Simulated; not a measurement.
The system is NbW.

```
Nb W
1.0
     0.00000    2.67934    2.67934
     2.67934    0.00000    2.67934
     2.67934    2.67934    0.00000
Nb W
1 1
Direct
  0.00000 0.00000 0.00000
  0.50000 0.50000 0.50000
```

The cell was built by a generator and needn't be a form met in nature.

* Program: an electronic-structure code
* Task: relaxation of cell and atoms
* Functional: HSEsol
* Potentials or basis: built-in PAW
* Cutoff: 420 eV (not typed: the program's choice for these potentials)
* k mesh: 5 × 5 × 5
* Occupations: fermi-dirac, width 0.05 eV
* Spin: no spin polarisation

At the start: volume 19.23 Å³/atom.

Where does the relaxation end?

It ends after 5 steps and the volume is 18.29 Å³/atom (-4.9 %); space group Fm-3m (No. 225, to 0.05 Å).

Step by step:
```tsv
step	energy change (eV)	largest force (eV/Å)	volume (Å³)
1	0.0000	0.0000	38.47
2	-0.0543	0.0000	36.83
3	-0.0553	0.0000	36.57
4	-0.0553	0.0000	36.58
5	-0.0547	0.0000	36.58
```

Final structure:
```
Nb W
1.0
     0.00000    2.63484    2.63484
     2.63484    0.00000    2.63484
     2.63484    2.63484    0.00000
Nb W
1 1
Direct
  0.00000 0.00000 0.00000
  0.50000 0.50000 0.50000
```

Caveat: the k mesh is coarse (spacing up to 0.41 Å⁻¹), so the values aren't converged, least of all with exact exchange; the plane-wave basis is chosen anew once the cell has moved, so the energies of steps on either side of that aren't comparable; the PAW data sets come from PBE, with cores solved anew for the run's functional, which leaves a small shift of forces and pressure.

Run time: a run of the HSEsol cell relaxation behind this (2 atoms in its input) took 61 s (wall time) on 2 threads of Arm Neoverse V1, with a peak memory of 0.89 GiB. Launch command: `dft run input.yaml --threads 2 --pin off --max-ram 5632MiB --backend cpu --events-out ev --progress --plain --runs-dir out`. The host was shared with other jobs. The program was a development build.
